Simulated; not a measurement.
**TaN/SiC/TaN: conductance against the thickness of the layer**

Aim: the conductance of TaN/SiC/TaN junctions as the barrier thickens. Both electrodes are TaN rock salt(111); the barrier is SiC wurtzite(0001) (whole bilayers). In the first transport cell, after relaxation, the nearest pair of electrode and barrier is Ta–C at 2.16 Å, along the normal, at the lower face and Ta–C at 2.63 Å, along the normal, at the upper one. All share a net of side 3.125 Å, which strains the lower electrode by +0.0 % and the barrier by +1.1 %, against typed lattice constants near PBE's. The first steps treat the bulk electrodes alone.

Program: an electronic-structure code. Level of theory: PBE DFT, plane waves, PAW files, in the first sound run; inputs show where later runs differ. Results are calculated unless marked as measured.

### Step 1. The starting structure

The structure is cubic, space group Fm-3m (No. 225). The conventional cell has a = 4.420 Å, b = 4.420 Å, c = 4.420 Å, α = 90.00°, β = 90.00°, γ = 90.00°. Ta has 6 N at 2.21 Å nearest. N has 6 Ta at 2.21 Å nearest. Farther neighbours and most contacts between anions are not listed.

### Step 2. Layer spacing of the electrode

The electrode is held to the junction's net and relaxed along the normal; its spacing is used for the ideal lead layers.

input.yaml reads:

```yaml
crystal:
  lattice:
    - [3.125, 0.0, 0.0]
    - [-1.5625, 2.7063293868, 0.0]
    - [0.0, 0.0, 7.6563709557]
  atoms:
    - { symbol: Ta, position: [0.0, 0.0, 0.0] }
    - { symbol: "N", position: [0.3333333333, 0.6666666667, 0.1666666667] }
    - { symbol: Ta, position: [0.6666666667, 0.3333333333, 0.3333333333] }
    - { symbol: "N", position: [0.0, 0.0, 0.5] }
    - { symbol: Ta, position: [0.3333333333, 0.6666666667, 0.6666666667] }
    - { symbol: "N", position: [0.6666666667, 0.3333333333, 0.8333333333] }
kpoints:
  mp_grid: { grid: [12, 12, 4] }
scf:
  occupations: { method: fermi_dirac, width: 0.1 }
  max_iter: 150
hamiltonian:
  xc: pbe
relax:
  f_tol: 0.01
  max_steps: 40
  cell: { fix: [a, b, angles] }
```

Run with:

```
$ dft run input.yaml --threads 4 --pin off --max-ram 12288MiB --backend cpu --events-out ev --progress --plain --runs-dir out
```

Numbers of over 12 decimals in the logs are rounded to 6 here.

The program printed:

```text
Engine: dft, aarch64-unknown-linux-gnu
Pseudopotentials: kind: paw
Pseudopotential: Ta, paw, valence charge 13, recommended cutoff 420 eV (normal), Ta.paw
Pseudopotential: N, paw, valence charge 5, recommended cutoff 420 eV (normal), N.paw
Functional definition: PBE
  parameter kappa = 0.804
  parameter beta = 0.066725
  exchange = pbe_x(kappa = kappa, mu = beta*pi^2/3)
  correlation = pbe_c(beta = beta)
Crystal: 6 atoms, lattice volume = 64.752 Å³
Basis set: ecut = 420 eV, 1249 PW (Γ), exchange–correlation on 48×48×108 points (8 copies of the dense FFT grid, shifted against one another)
Bands: 33, of which v1, the nominal top of the filled ones, is band 27 counted from 1 (26 counted from 0)
Symmetry: 36 space group operations
Space group: R-3m (ITA 166), of the structure as read, at distance tolerance 4.0e-5 Å
k-points: 69 of 576
Non-local potential: Ta, projectors of the file, l = 0: 3, l = 1: 2, l = 2: 2, l = 3: 1
Non-local potential: N, projectors of the file, l = 0: 2, l = 1: 2, l = 2: 1
PAW form: soft (Blöchl's): semilocal exchange-correlation on the pseudo side does not see the compensation charge
PAW one-centre angular grid: Ta, 590 points (default); XC on 64 Gauss nodes
PAW one-centre angular grid: N, 110 points (default); XC on 64 Gauss nodes
Initial density: superposition of atomic densities (neutral atoms: chi_scale 0, normalization atom), corrected by the library's trained network
Initial wavefunctions: pseudopotential atomic-orbital guess
Functional: x = pbe(κ = 0.804, μ = 0.219515), c = pbe(β = 0.066725)
SCF iter   1: F=—  HF=-30953.796627 eV  |F-HF|=—  |Δ(HF+E_count)|=         —  Δρ=1.76e-3  dr2=9.64e-4  ethr=1.77e-3  ⟨swp⟩=5.5  Hψ=20017  notcnv=0  defer=12
automatic band count: the SCF goes on with 39 bands, as 33 were too few: the levels above may hold too much charge
preconditioner: auto → Kerker (q_TF=auto, 2.647 Å⁻¹)  [metal: Δε(μ)=0.038 eV  Ē_g=10.864 eV  σ=0.100 eV  W_gap=0.09  n_scr=24 (ndim 8)  ℏωp=25.3 eV  f_vac=0.000  D(μ)=2.42/eV (n_scr^D=24)]
SCF iter   2: F=—  HF=-30953.796590 eV  |F-HF|=—  |Δ(HF+E_count)|=   3.73e-5  Δρ=9.58e-4  dr2=2.17e-4  ethr=1.79e-6  ⟨swp⟩=2.1  Hψ=5112  notcnv=0  defer=11
SCF iter   3: F=—  HF=-30953.796950 eV  |F-HF|=—  |Δ(HF+E_count)|=   3.61e-4  Δρ=1.79e-4  dr2=1.54e-5  ethr=4.01e-7  ⟨swp⟩=2.0  Hψ=3438  notcnv=0  defer=11
SCF iter   4: F=—  HF=-30953.796990 eV  |F-HF|=—  |Δ(HF+E_count)|=   3.97e-5  Δρ=5.21e-5  dr2=1.12e-6  ethr=2.85e-8  ⟨swp⟩=2.3  Hψ=3474  notcnv=0  defer=11
iter 5 did not close the SCF: its close was put off for the readings that it lacked (scf_convergence_deferred on its scf_iter line)
SCF iter   5: F=-30953.796990 eV  HF=-30953.796990 eV  |F-HF|=8.72e-9  |Δ(HF+E_count)|=   2.25e-7  Δρ=6.37e-6  dr2=1.29e-8  ethr=2.07e-9  ⟨swp⟩=2.9  Hψ=4742  notcnv=0  defer=11
SCF iter   6: F=-30953.796990 eV  HF=-30953.796990 eV  |F-HF|=1.56e-10  |Δ(HF+E_count)|=   1.07e-8  Δρ=1.04e-6  dr2=2.74e-10  ethr=2.39e-11  ⟨swp⟩=2.0  Hψ=7685  notcnv=0
SCF 1 converged in 6 iterations: F = -30953.796990 eV  dr2 = 2.74e-10
  greatest PAW one-centre occupation: 0.999 electrons in one spin orbital (limit 2), on the Ta atom at site 4 (counted from 0), in its partial waves of l = 0
relax step   1: F+E_penalty+E_count = -30953.79699038 eV  Δ(F+E_penalty+E_count) = +0.000e0 eV  max|allowed force component| = 4.042e-27 eV/Å  Δτ_max = 0.0000 Å  P = -0.510 GPa  Ω = 64.752 Å³  fix = [a, b, alpha, beta, gamma]  reactions: a -0.257, b -0.257 GPa  (6 SCF iters, dr2 threshold 1.00e-7 eV, accepted)
Crystal: 6 atoms, lattice volume = 64.537 Å³
Bands: 39, of which v1, the nominal top of the filled ones, is band 27 counted from 1 (26 counted from 0)
Initial density: handed on by an earlier stage of this run
Initial wavefunctions: those handed on with the density
iter 1 solved again at ethr=5.65e-7 eV; its pass at ethr=3.10e-3 eV (dr2=3.05e-4 eV) is discarded
SCF iter   1: F=—  HF=-30953.798107 eV  |F-HF|=—  |Δ(HF+E_count)|=         —  Δρ=7.00e-4  dr2=3.19e-4  ethr=5.65e-7  ⟨swp⟩=2.5  Hψ=11198  notcnv=0
preconditioner: auto → Kerker (q_TF=auto, 2.648 Å⁻¹)  [metal: Δε(μ)=0.031 eV  Ē_g=10.907 eV  σ=0.100 eV  W_gap=0.08  n_scr=24 (ndim 8)  ℏωp=25.3 eV  f_vac=0.000  D(μ)=2.40/eV (n_scr^D=24)]
SCF iter   2: F=—  HF=-30953.798096 eV  |F-HF|=—  |Δ(HF+E_count)|=   1.11e-5  Δρ=3.39e-4  dr2=8.31e-5  ethr=5.65e-7  ⟨swp⟩=1.6  Hψ=2751  notcnv=0
SCF iter   3: F=—  HF=-30953.798069 eV  |F-HF|=—  |Δ(HF+E_count)|=   2.66e-5  Δρ=6.69e-5  dr2=3.70e-6  ethr=1.54e-7  ⟨swp⟩=2.5  Hψ=3419  notcnv=0
iter 4 did not close the SCF: its close was put off for the readings that it lacked (scf_convergence_deferred on its scf_iter line)
SCF iter   4: F=-30953.798068 eV  HF=-30953.798068 eV  |F-HF|=3.60e-8  |Δ(HF+E_count)|=   1.06e-6  Δρ=1.60e-5  dr2=9.89e-8  ethr=6.84e-9  ⟨swp⟩=2.5  Hψ=3903  notcnv=0
iter 5 did not close the SCF: its close was put off for the readings that it lacked (scf_convergence_deferred on its scf_iter line)
SCF iter   5: F=-30953.798068 eV  HF=-30953.798068 eV  |F-HF|=1.27e-10  |Δ(HF+E_count)|=   4.49e-9  Δρ=1.94e-6  dr2=1.57e-9  ethr=1.83e-10  ⟨swp⟩=2.2  Hψ=3626  notcnv=0
SCF iter   6: F=-30953.798068 eV  HF=-30953.798068 eV  |F-HF|=3.27e-11  |Δ(HF+E_count)|=  2.87e-10  Δρ=2.02e-7  dr2=2.11e-11  ethr=2.91e-12  ⟨swp⟩=1.0  Hψ=6745  notcnv=0
SCF 2 converged in 6 iterations: F = -30953.798068 eV  dr2 = 2.11e-11
relax step   2: F+E_penalty+E_count = -30953.79806828 eV  Δ(F+E_penalty+E_count) = -1.078e-3 eV  max|allowed force component| = 3.888e-27 eV/Å  Δτ_max = 0.0000 Å  P = +0.596 GPa  Ω = 64.537 Å³  energy of the carried Pulay correction = +6.702e-4 eV  fix = [a, b, alpha, beta, gamma]  reactions: a +0.687, b +0.687 GPa  (6 SCF iters, dr2 threshold 6.00e-7 eV, accepted)
Crystal: 6 atoms, lattice volume = 64.600 Å³
iter 1 solved again at ethr=4.87e-8 eV; its pass at ethr=3.10e-3 eV (dr2=2.63e-5 eV) is discarded
SCF iter   1: F=—  HF=-30953.797909 eV  |F-HF|=—  |Δ(HF+E_count)|=         —  Δρ=2.04e-4  dr2=2.73e-5  ethr=4.87e-8  ⟨swp⟩=2.5  Hψ=10875  notcnv=0
preconditioner: auto → Kerker (q_TF=auto, 2.648 Å⁻¹)  [metal: Δε(μ)=0.028 eV  Ē_g=10.895 eV  σ=0.100 eV  W_gap=0.07  n_scr=24 (ndim 8)  ℏωp=25.3 eV  f_vac=0.000  D(μ)=2.40/eV (n_scr^D=24)]
SCF iter   2: F=—  HF=-30953.797956 eV  |F-HF|=—  |Δ(HF+E_count)|=   4.72e-5  Δρ=9.88e-5  dr2=7.07e-6  ethr=4.87e-8  ⟨swp⟩=1.6  Hψ=2765  notcnv=0
iter 3 did not close the SCF: its close was put off for the readings that it lacked (scf_convergence_deferred on its scf_iter line)
SCF iter   3: F=-30953.797954 eV  HF=-30953.797954 eV  |F-HF|=1.69e-7  |Δ(HF+E_count)|=   2.26e-6  Δρ=1.96e-5  dr2=3.19e-7  ethr=1.31e-8  ⟨swp⟩=2.4  Hψ=3396  notcnv=0
iter 4 did not close the SCF: its close was put off for the readings that it lacked (scf_convergence_deferred on its scf_iter line)
SCF iter   4: F=-30953.797954 eV  HF=-30953.797954 eV  |F-HF|=3.06e-9  |Δ(HF+E_count)|=   9.27e-8  Δρ=4.66e-6  dr2=8.43e-9  ethr=5.90e-10  ⟨swp⟩=2.4  Hψ=3881  notcnv=0
iter 5 did not close the SCF: its close was put off for the readings that it lacked (scf_convergence_deferred on its scf_iter line)
SCF iter   5: F=-30953.797954 eV  HF=-30953.797954 eV  |F-HF|=1.82e-11  |Δ(HF+E_count)|=  4.95e-10  Δρ=5.62e-7  dr2=1.33e-10  ethr=1.56e-11  ⟨swp⟩=2.2  Hψ=3645  notcnv=0
SCF iter   6: F=-30953.797954 eV  HF=-30953.797954 eV  |F-HF|=7.28e-12  |Δ(HF+E_count)|=  2.55e-11  Δρ=5.78e-8  dr2=1.56e-12  ethr=1.00e-12  ⟨swp⟩=1.0  Hψ=5660  notcnv=0
SCF 3 converged in 6 iterations: F = -30953.797954 eV  dr2 = 1.56e-12
relax step   3: F+E_penalty+E_count = -30953.79795373 eV  Δ(F+E_penalty+E_count) = +1.146e-4 eV  max|allowed force component| = 1.395e-26 eV/Å  Δτ_max = 0.0000 Å  P = +0.273 GPa  Ω = 64.600 Å³  energy of the carried Pulay correction = +4.756e-4 eV  fix = [a, b, alpha, beta, gamma]  reactions: a +0.412, b +0.412 GPa  (6 SCF iters, dr2 threshold 4.32e-7 eV, accepted)
Initial wavefunctions: pseudopotential atomic-orbital guess (no wavefunctions were taken with the density)
iter 1 solved again at ethr=4.61e-8 eV; its pass at ethr=3.10e-3 eV (dr2=2.49e-5 eV) is discarded
SCF iter   1: F=—  HF=-30953.797526 eV  |F-HF|=—  |Δ(HF+E_count)|=         —  Δρ=1.38e-5  dr2=1.59e-8  ethr=4.61e-8  ⟨swp⟩=3.2  Hψ=17503  notcnv=0
preconditioner: auto → Kerker (q_TF=auto, 2.648 Å⁻¹)  [metal: Δε(μ)=0.027 eV  Ē_g=10.896 eV  σ=0.100 eV  W_gap=0.07  n_scr=24 (ndim 8)  ℏωp=25.3 eV  f_vac=0.000  D(μ)=2.40/eV (n_scr^D=24)]
SCF iter   2: F=—  HF=-30953.797576 eV  |F-HF|=—  |Δ(HF+E_count)|=   5.00e-5  Δρ=7.55e-6  dr2=4.06e-9  ethr=2.94e-11  ⟨swp⟩=2.3  Hψ=4690  notcnv=0
SCF iter   3: F=—  HF=-30953.797576 eV  |F-HF|=—  |Δ(HF+E_count)|=   1.36e-8  Δρ=6.52e-7  dr2=1.06e-10  ethr=7.51e-12  ⟨swp⟩=2.0  Hψ=3730  notcnv=0
iter 4 did not close the SCF: its close was put off for the readings that it lacked (scf_convergence_deferred on its scf_iter line)
SCF iter   4: F=-30953.797576 eV  HF=-30953.797576 eV  |F-HF|=1.46e-11  |Δ(HF+E_count)|=  7.28e-11  Δρ=1.48e-7  dr2=2.93e-12  ethr=1.00e-12  ⟨swp⟩=1.0  Hψ=2691  notcnv=0
iter 5 did not close the SCF: its close was put off for the readings that it lacked (scf_convergence_deferred on its scf_iter line)
SCF iter   5: F=-30953.797576 eV  HF=-30953.797576 eV  |F-HF|=1.09e-11  |Δ(HF+E_count)|=  1.82e-11  Δρ=2.35e-8  dr2=2.29e-13  ethr=1.00e-12  ⟨swp⟩=1.0  Hψ=2691  notcnv=0
iter 6 did not close the SCF: its close was put off for the readings that it lacked (scf_convergence_deferred on its scf_iter line)
SCF iter   6: F=-30953.797576 eV  HF=-30953.797576 eV  |F-HF|=7.28e-12  |Δ(HF+E_count)|=  3.64e-12  Δρ=5.87e-9  dr2=1.98e-14  ethr=1.00e-12  ⟨swp⟩=1.0  Hψ=2691  notcnv=0
iter 7 did not close the SCF: its close was put off for the readings that it lacked (scf_convergence_deferred on its scf_iter line)
SCF iter   7: F=-30953.797576 eV  HF=-30953.797576 eV  |F-HF|=7.28e-12  |Δ(HF+E_count)|=    0.00e0  Δρ=2.52e-9  dr2=2.30e-15  ethr=1.00e-12  ⟨swp⟩=1.0  Hψ=2691  notcnv=0
SCF iter   8: F=-30953.797576 eV  HF=-30953.797576 eV  |F-HF|=1.46e-11  |Δ(HF+E_count)|=    0.00e0  Δρ=3.54e-10  dr2=7.09e-17  ethr=1.00e-12  ⟨swp⟩=1.0  Hψ=5660  notcnv=0
SCF 4 converged in 8 iterations: F = -30953.797576 eV  dr2 = 7.09e-17
relax step   4: F+E_penalty+E_count = -30953.79757632 eV  Δ(F+E_penalty+E_count) = +3.774e-4 eV  max|allowed force component| = 3.879e-28 eV/Å  Δτ_max = 0.0000 Å  P = +0.262 GPa  Ω = 64.600 Å³  fix = [a, b, alpha, beta, gamma]  reactions: a +0.406, b +0.406 GPa  stress off target by 2.43e-2 GPa on what of the cell is left free  SCF on the basis re-selected at this cell (its energy is not comparable with the rows above)  (8 SCF iters)
basis re-selected at this cell: Δ(F+E_penalty+E_count) = +3.774e-4 eV, ΔP = -0.011 GPa vs the last step (what re-selecting the basis moved, of the pressure what is left beyond the Pulay correction that the steps carried, after the strain that the cell walked since its last selection, with what the two solves' SCF thresholds leave and, on support functions, any second-order correction that the steps lacked; it is no m [...]
SCF converged after 8 iterations
Free energy (F): -30953.797576 eV
Harris-Foulkes:  -30953.797576 eV  (|F-HF|=1.46e-11)
Internal energy: -30953.717320 eV  (E = F + TS)
E sigma→0 (E₀):  -30953.757448 eV
Entropy (-TS):   -0.080257 eV (-13.376 meV/atom)
Fermi energy:    21.404148 eV
--- Per-component energies (eV) ---
  E_band       = -146.753418
  E_kinetic    = 1501.407392
  E_local      = -1775.215388  (includes V_loc(G=0)·N_el)
  E_nonlocal   = 179.489284
  E_hartree    = 596.340433
  E_xc         = -839.914233
  E_vxc        = -847.326766  (∫ρ·V_xc dr)
  E_paw        = -25572.698512  (= ΣΔE_a)
  E_vpaw       = -397.789273  (= ΣTr[D̂ρ^β])
  E_aug_tail   = 0.000466  (compensation charges beyond the density's cutoff)
  E_ewald      = -5043.126763
  E_smearing   = -0.080257  (= −TS)
  E_closure    = 0.000000  (closes the sum)
  Σ components = -30953.797576   (vs F -30953.797576, Δ=0.00e0)
--- Forces (eV/Å), atoms counted from 1 ---
  atom   1  Ta     0.00000000     0.00000000     0.00000000
  atom   2  N      0.00000000     0.00000000     0.00000000
  atom   3  Ta     0.00000000     0.00000000    -0.00000000
  atom   4  N      0.00000000    -0.00000000     0.00000000
  atom   5  Ta     0.00000000     0.00000000     0.00000000
  atom   6  N     -0.00000000     0.00000000     0.00000000
  max |Σ_I F_I| component: 1.73e-28 eV/Å
--- Stress (GPa, compression-positive) ---
        0.405565      -0.000000       0.000000
       -0.000000       0.405565      -0.000000
        0.000000      -0.000000      -0.024333
  P = ⅓ Tr σ = 0.2623 GPa (2.623 kbar)
--- Relaxed structure (3 steps of the walk, 3 accepted, 1 SCFs on fresh bases) ---
  F+E_penalty+E_count = -30953.79757632 eV   max|allowed force component| = 3.879e-28 eV/Å   (the final SCF, on the basis selected at the relaxed cell)
  cell:  # Å, volume = 64.5995 Å³
    - [3.125000, 0, 0]
    - [-1.562500, 2.706329, 0]
    - [0, 0, 7.638333]
  atoms:
    - { symbol: Ta, position: [0, 0, 0] }
    - { symbol: N, position: [0.333333, 0.666667, 0.166667] }
    - { symbol: Ta, position: [0.666667, 0.333333, 0.333333] }
    - { symbol: N, position: [0, 0, 0.5] }
    - { symbol: Ta, position: [0.333333, 0.666667, 0.666667] }
    - { symbol: N, position: [0.666667, 0.333333, 0.833333] }
```

Elapsed: 8.1 s, on 4 threads of Arm Neoverse V1, shared host; peak memory 0.46 GiB.

Step by step:

| step | energy less that of the first step (eV) | largest force component (eV/Å) | pressure (GPa) | volume (Å³) |
| --- | --- | --- | --- | --- |
| 1 | 0.0000 | 0.0000 | -0.51 | 64.75 |
| 2 | -0.0011 | 0.0000 | 0.60 | 64.54 |
| 3 | -0.0010 | 0.0000 | 0.27 | 64.60 |
| 4* | -0.0006 | 0.0000 | 0.26 | 64.60 |

Relaxation steps marked * repeat the geometry before them on a plane-wave basis chosen anew for their cell, so energy and pressure can jump there.

The run keeps the 36 symmetry operations that it works with, so distortions that break them were not tested.

| cell as run | before | after | change |
| --- | --- | --- | --- |
| a (Å) | 3.125 | 3.125 | -0.0 % |
| b (Å) | 3.125 | 3.125 | -0.0 % |
| c (Å) | 7.656 | 7.638 | -0.2 % |
| volume (Å³/atom) | 10.79 | 10.77 | -0.2 % |

The relaxed structure:

```cif
data_structure
_symmetry_space_group_name_H-M 'P 1'
_symmetry_Int_Tables_number 1
_cell_length_a 3.1250
_cell_length_b 3.1250
_cell_length_c 7.6383
_cell_angle_alpha 90.000
_cell_angle_beta 90.000
_cell_angle_gamma 120.000
_cell_volume 64.60
loop_
_atom_site_label
_atom_site_type_symbol
_atom_site_fract_x
_atom_site_fract_y
_atom_site_fract_z
_atom_site_occupancy
Ta1 Ta 0.00000 0.00000 0.00000 1
N2 N 0.33333 0.66667 0.16667 1
Ta3 Ta 0.66667 0.33333 0.33333 1
N4 N 0.00000 0.00000 0.50000 1
Ta5 Ta 0.33333 0.66667 0.66667 1
N6 N 0.66667 0.33333 0.83333 1
```

Numbers from this step:

| Item | Value |
| --- | --- |
| free energy | -30953.7976 eV |
| Fermi energy | 21.40 eV |
| pressure | 0.2623 GPa |

The cell shrank by 0.2 % in volume.

[end of part 1 of 6]

[Logs are printed without paths, hosts, clocks, repeated set-up lines and the standing remarks that a program may print on its own settings, such as how far it seeks lower states.]

[Hosts, paths, dates, database ids (printed as entryN), source tags and the programs' standing remarks are cut or masked in the printed files.]
